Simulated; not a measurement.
CdS with Pb replacing Cd — gradients around a point defect

Defect: Pb replacing Cd, neutral cell, 32 atoms; a supercell of CdS (wurtzite type, P6_3mc) built from a COD entry, with the ions relaxed around the defect (PBE).

Space group P3m1 (No. 156); a = 8.3000, c = 13.4740 Å, γ = 120.00°.

```csv
site,Wyckoff,site symmetry,x,y,z
Pb,1a,3m.,0.0000,0.0000,0.0127
Cd2,1a,3m.,0.0000,0.0000,0.4905
Cd3,3d,.m.,0.0036,0.5018,0.9973
Cd4,3d,.m.,0.9942,0.4971,0.5008
Cd9,3d,.m.,0.1719,0.8281,0.2554
Cd10,3d,.m.,0.1665,0.8335,0.7411
Cd15,1c,3m.,0.6667,0.3333,0.2451
Cd16,1c,3m.,0.6667,0.3333,0.7544
S17,1a,3m.,0.0000,0.0000,0.2234
S18,1a,3m.,0.0000,0.0000,0.6815
S19,3d,.m.,0.0018,0.5009,0.1858
S20,3d,.m.,0.9947,0.4974,0.6876
S25,3d,.m.,0.1699,0.8301,0.4428
S26,3d,.m.,0.1739,0.8261,0.9284
S31,1c,3m.,0.6667,0.3333,0.4332
S32,1c,3m.,0.6667,0.3333,0.9419
```

One atom of each set is listed.

All values are calculated (DFT, r2SCAN, plane waves and PAW, scalar-relativistic, 500 eV cutoff, Γ-centred 3×3×2 k-points, Fermi–Dirac smearing 0.01 eV), not measured.

Conventions: |V_zz| ≥ |V_yy| ≥ |V_xx|, η = (V_xx − V_yy)/V_zz, C_Q = eQV_zz/h.

Moments used: Q(33S) = -69.40 mb. A dash for C_Q marks nuclei without such a moment.

The last gradient column comes from a run on the pure host: its own cell of 4 atoms at the same lattice, r2SCAN, 9×9×5 k-points, ions relaxed with PBE. Small differences can come from the two k-meshes.

**Question.** List the sites by distance from the defect with their parameters.

**Answer.** The run is not spin-polarised.

```
site  atoms alike  distance (Å)  V_zz (10²¹ V/m²)     η  C_Q (MHz)  V_zz (η) in the pure host
  Pb            1          0.00             -3.78  0.00          –             Cd 0.34 (0.00)
 S26            3          2.75             -2.60  0.02       4.36              -0.051 (0.00)
 S17            1          2.84             -6.16  0.00       10.3              -0.051 (0.00)
 Cd9            3          4.10             -2.67  0.31          –                0.34 (0.00)
 Cd3            3          4.16             -2.00  0.83          –                0.34 (0.00)
Cd10            3          4.37              2.55  0.06          –                0.34 (0.00)
 S18            1          4.46             -0.97  0.00       1.63              -0.051 (0.00)
 S19            3          4.76              0.72  0.40      -1.20              -0.051 (0.00)
 S32            1          4.89             -0.21  0.00      0.344              -0.051 (0.00)
Cd15            1          5.72              0.60  0.00          –                0.34 (0.00)
Cd16            1          5.92             -0.82  0.00          –                0.34 (0.00)
 S20            3          6.03             -0.66  0.07       1.10              -0.051 (0.00)
 Cd2            1          6.44              3.35  0.00          –                0.34 (0.00)
 S31            1          7.42              0.30  0.00     -0.498              -0.051 (0.00)
 Cd4            3          7.78             -0.54  0.94          –                0.34 (0.00)
```

The nearest sites are listed, then the nearest (where missing) and the farthest of each element, and those where the tensor moves most: 15 of 16 sites, with |V_zz| up to 1.25 on the others.

Against the pure host, among the host's own atoms, the gradient tensor moves most on S17 at 2.84 Å, by 6.11 along its most changed direction (V_zz from -0.051 to -6.16); on Cd4, the farthest listed (7.78 Å), it moves by 0.70. On S26, Cd9, Cd3, S19 and Cd4 the largest value lies along another axis than in the host, so the two V_zz can't be compared directly. On Cd16 and S31 the defect's part outweighs the host's, and V_zz turns sign along the same axis.

The impurity has 4 S at 2.75–2.84 Å.

The defect repeats with the cell of 32 atoms, so it feels its images. Cd3, S19, S32, Cd15, Cd16, S20 and Cd2 and others lie about as near to a second image as to the first, so V_zz and η there (zeros too) aren't those beside a lone defect. The relaxation keeps the site symmetry 3m of the start, so the impurity can move only along its axis; a start off the site could end lower. Spin–orbit coupling is left out, which by the program's warning shifts gradients at and beside heavy atoms such as Pb by some per cent, and by up to a factor of two. Where η is near 1 the sign of V_zz means little.

Hardware: 4 threads of Arm Neoverse V1 (aarch64; 8 cores open to the job, memory cap 8.0 GiB, no GPU), a shared host with a load of 0.8 a core. Wall time 2.1 min, CPU time 8.3 min, peak memory 5.9 GiB.
